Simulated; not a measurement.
An input:

```yaml
crystal:
  lattice:
    - [2.5709734941, 0.0, 0.0]
    - [-1.285486747, 2.2265283583, 0.0]
    - [0.0, 0.0, 4.7361908757]
  atoms:
    - { symbol: Zn, position: [0.3333333333, 0.6666666667, 0.25] }
    - { symbol: Zn, position: [0.6666666667, 0.3333333333, 0.75] }
hamiltonian:
  xc: lda
  pseudopotentials:
    kind: paw
    paw:
      Zn: "pseudopotentials/Zn.paw"
basis:
  ecutwfc: 420
  fft_grid_basis: typed
kpoints:
  mp_grid: { grid: [14, 14, 7], shift: [0, 0, 0] }
magnetization:
  spin_polarized: false
scf:
  occupations: { method: cold, width: 0.03 }
  lower_state_search: "off"
output:
  stress: true
```

Terminal output

```
Warning: the record states the generating functional pbe (its physics header spells it `PBE`), which answers neither for hamiltonian.xc's functional nor for the lda family's — results may be inconsistent (PPs are generated against a specific XC)
Engine: dft, x86_64-unknown-linux-gnu
Pseudopotentials: kind: paw
Pseudopotential: Zn, paw, valence charge 12, recommended cutoff 420 eV (normal) 
Functional definition: SPW92
  exchange = slater_x
  correlation = pw_c
Crystal: 2 atoms, lattice volume = 27.112 Å³
Basis set: ecut = 420 eV, 525 PW (Γ)
Bands: 16, of which v1, the nominal top of the filled ones, is band 12 counted from 1 (11 counted from 0)
Symmetry: 24 space group operations
Space group: P63/mmc (ITA 194), of the structure as read, at distance tolerance 3.0e-5 Å
k-points: 96 of 1372
Non-local potential: Zn, projectors of the file, l = 0: 2, l = 1: 2, l = 2: 3, l = 3: 1
PAW form: soft (Blöchl's): semilocal exchange-correlation on the pseudo side does not see the compensation charge
PAW frozen core: Zn, regenerated for the run's functional, and the local potential with it (the file was generated under x = pbe(κ = 0.804, μ = 0.2195149727645171), c = pbe(β = 0.06672455060314922))
PAW one-centre angular grid: Zn, 590 points (default); XC on 64 Gauss nodes
Initial density: superposition of atomic densities (neutral atoms: chi_scale 0, normalization atom), corrected by the library's trained network
Initial wavefunctions: pseudopotential atomic-orbital guess
Functional: x = slater, c = lda
SCF iter   1: F=—  HF=-6492.509306 eV  |F-HF|=—  |Δ(HF+E_count)|=         —  Δρ=6.06e-3  dr2=3.58e-3  ethr=1.77e-3  ⟨swp⟩=5.6  Hψ=7590  notcnv=0
SCF iter   2: F=—  HF=-6492.509128 eV  |F-HF|=—  |Δ(HF+E_count)|=   1.78e-4  S|Δr|=    0.00e0  Δρ=2.11e-3  dr2=9.59e-4  ethr=1.49e-5  ⟨swp⟩=2.0  Hψ=3852  notcnv=0  defer=11
SCF iter   3: F=—  HF=-6492.508677 eV  |F-HF|=—  |Δ(HF+E_count)|=   4.51e-4  S|Δr|=    0.00e0  Δρ=1.35e-3  dr2=1.67e-4  ethr=4.00e-6  ⟨swp⟩=2.0  Hψ=2976  notcnv=0  defer=11
SCF iter   4: F=—  HF=-6492.508682 eV  |F-HF|=—  |Δ(HF+E_count)|=   5.18e-6  S|Δr|=    0.00e0  Δρ=1.70e-4  dr2=2.56e-6  ethr=6.96e-7  ⟨swp⟩=1.0  Hψ=1525  notcnv=0  defer=11
SCF iter   5: F=—  HF=-6492.508683 eV  |F-HF|=—  |Δ(HF+E_count)|=   1.01e-6  S|Δr|=    0.00e0  Δρ=1.30e-5  dr2=1.51e-8  ethr=4.17e-10  ⟨swp⟩=3.8  Hψ=6604  notcnv=0
SCF iter   6: F=-6492.508683 eV  HF=-6492.508683 eV  |F-HF|=1.00e-11  |Δ(HF+E_count)|=   1.28e-9  S|Δr|=    0.00e0  Δρ=6.52e-7  dr2=4.08e-11  ethr=6.27e-11  ⟨swp⟩=1.7  Hψ=5045  notcnv=0
SCF 1 converged in 6 iterations: F = -6492.508683 eV  dr2 = 4.08e-11
SCF converged after 6 iterations
Stability not checked: this state was not tested for a lower state beside it, because cold or Methfessel-Paxton smearing, or corrected tetrahedra, fill the levels in a way that the test cannot read (fill_not_monotonic; see scf.lower_state_search)
Free energy (F): -6492.508683 eV
Harris-Foulkes:  -6492.508683 eV  (|F-HF|=1.00e-11)
Internal energy: -6492.508845 eV  (E = F + TS)
E sigma→0 (E₀):  -6492.508737 eV
Entropy (-TS):   0.000162 eV (0.081 meV/atom)
Fermi energy:    12.311446 eV
--- Per-component energies (eV) ---
  E_band       = 122.753832
  E_kinetic    = 265.362155
  E_local      = -2929.149031  (includes V_loc(G=0)·N_el)
  E_nonlocal   = 1225.358341
  E_hartree    = 1227.488356
  E_xc         = -273.933080
  E_vxc        = -110.603269  (∫ρ·V_xc dr)
  E_paw        = -3504.819996  (= ΣΔE_a)
  E_vpaw       = -783.190337  (= ΣTr[D̂ρ^β])
  E_aug_tail   = -0.000755  (compensation charges beyond the density's cutoff)
  E_ewald      = -2505.929118
  E_core_change = 3.114283  (= ΣΔE_core)
  E_smearing   = 0.000162  (= −TS)
  E_closure    = 0.000000  (closes the sum)
  Σ components = -6492.508683   (vs F -6492.508683, Δ=0.00e0)
--- Stress (GPa, compression-positive) ---
        0.963474      -0.000000       0.000000
       -0.000000       0.963474       0.000000
        0.000000       0.000000      -1.874939
  P = ⅓ Tr σ = 0.0173 GPa (0.173 kbar)
```

Command:

```sh
dft run input.yaml --threads 2 --pin off --max-ram 5120MiB --backend cpu --events-out ev --progress --plain --runs-dir out
```

On 2 threads of Intel(R) Xeon(R) Platinum 8488C (Sapphire Rapids) (shared host) this took about 0.89 s of wall time and 1.5 s of CPU time, with 0.45 GiB at the peak.
